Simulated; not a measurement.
## Structures of Ga₃P: which is lowest?

Plane-wave DFT with scalar-relativistic PAW potentials, cutoff 420 eV, Γ-centred meshes chosen by cell and gap, Gaussian smearing with energies taken to zero width. Every cell was relaxed (cell and atoms) in a run of its own, within the symmetry of its start. Functional: PBE.

Relaxed structures (starts from databases or built by putting these elements on another compound's sites):
A. Pm-3n, 8 atoms in the computed cell, a = 5.313 Å; sites (symmetry × multiplicity) Ga -4m.2 × 6, P m-3. × 2; start: built
B. R-3m, 8 atoms in the computed cell, a = 7.430 Å, c = 9.201 Å; sites (symmetry × multiplicity) Ga .m × 18, P 3m × 6; start: built
C. P6_3/mmc, 8 atoms in the computed cell, a = 4.573 Å, c = 8.567 Å; sites (symmetry × multiplicity) Ga -6m2 × 2 + 3m. × 4, P -6m2 × 2; start: built
D. Pm-3m, 4 atoms in the computed cell, a = 4.188 Å; sites (symmetry × multiplicity) Ga 4/mm.m × 3, P m-3m × 1; start: built

Question: Rank them by energy. Could pressure change the order?

Answer:
| structure | group | E − E(lowest) (meV/atom) | V (Å³/atom) | gap on mesh (eV) |
| --- | --- | --- | --- | --- |
| B | R-3m | 0.0 | 18.33 | 0.00 |
| D | Pm-3m | 67 | 18.37 | 0.00 |
| C | P6_3/mmc | 114 | 19.40 | 0.00 |
| A | Pm-3n | 118 | 18.74 | 0.00 |

B is lowest, 67 meV/atom under D. The two lowest differ in volume by under 3 %, too little for a first-order estimate of what pressure does to that pair (other pairs aren't weighed here); with rigid cells even 3 % in favour of the higher one would need about 20 GPa. Other structures may lie lower than all of these, and vibrations aren't counted.

Cost: 4 timed runs behind this (PBE cell relaxation; inputs of 4 to 8 atoms) took 65 s to 6.6 min of wall time each, on one thread of Intel Xeon Platinum 8259CL (Skylake/Cascade Lake). Launch command: `dft run input.yaml --threads 1 --pin off --max-ram 2560MiB --backend cpu --events-out ev --progress --plain --runs-dir out`. The hosts were shared, and the program was a development build.
